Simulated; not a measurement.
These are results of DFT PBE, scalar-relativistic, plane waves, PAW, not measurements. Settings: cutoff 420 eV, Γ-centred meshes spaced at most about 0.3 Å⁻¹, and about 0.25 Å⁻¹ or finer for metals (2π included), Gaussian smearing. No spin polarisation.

All energies are static (0 K, no zero-point motion).

**Question.** Order these relaxed structures of Be₂CdO₃ by energy, lowest first, with the energy over the lowest of them.
A. Space group P6/mmm (No. 191), hexagonal, a = 5.176 Å, c = 3.120 Å. Be has 3 O at 1.49 Å, 5 Be at 2.99–3.12 Å and 6 Cd at 3.37 Å; around Cd lie 12 O at 3.02 Å, 2 Cd at 3.12 Å and 12 Be at 3.37 Å; around O lie 2 Be at 1.49 Å, 4 O at 2.59 Å and 4 Cd at 3.02 Å.
B. Space group Cmmm (No. 65), orthorhombic, a = 5.329 Å, b = 7.741 Å, c = 2.799 Å. Around Be lie 2 O at 1.57 Å, 2 O at 1.79 Å, 1 Be at 2.22 Å, 3 Cd at 2.76–2.89 Å and 2 Be at 2.80 Å; Cd is surrounded by 4 O at 2.35 Å, 6 Be at 2.76–2.89 Å, 2 Cd at 2.80 Å and 4 O at 3.01 Å; around O on a site of symmetry 2/m lie 2 Be at 1.57 Å and 2 Cd at 2.35 Å; around O on a site of symmetry mmm lie 4 Be at 1.79 Å, 10 O at 2.73–2.80 Å and 4 Cd at 3.01 Å.

**Answer.** B (0 meV/atom), A (134 meV/atom). Counting O atoms around Be and Cd (those within 1.25 times the shortest such distance or 1.15 times the sum of covalent radii; a plus sign parts nearer from farther groups; the shortest distance is added where it is long for a bond): B has Be 2+2, Cd 4; A has Be 3, Cd 12 from 3.0 Å. Both come from invented guesses.

No dispersion correction is applied, so the spacing and binding between layers, chains or molecules are poorly described (P6/mmm), and this can change margins and order among such cells. Cells relaxed within their symmetry can be saddle points. Some structure types and database cells were kept out of the candidates from the start, so a known form may be missing.
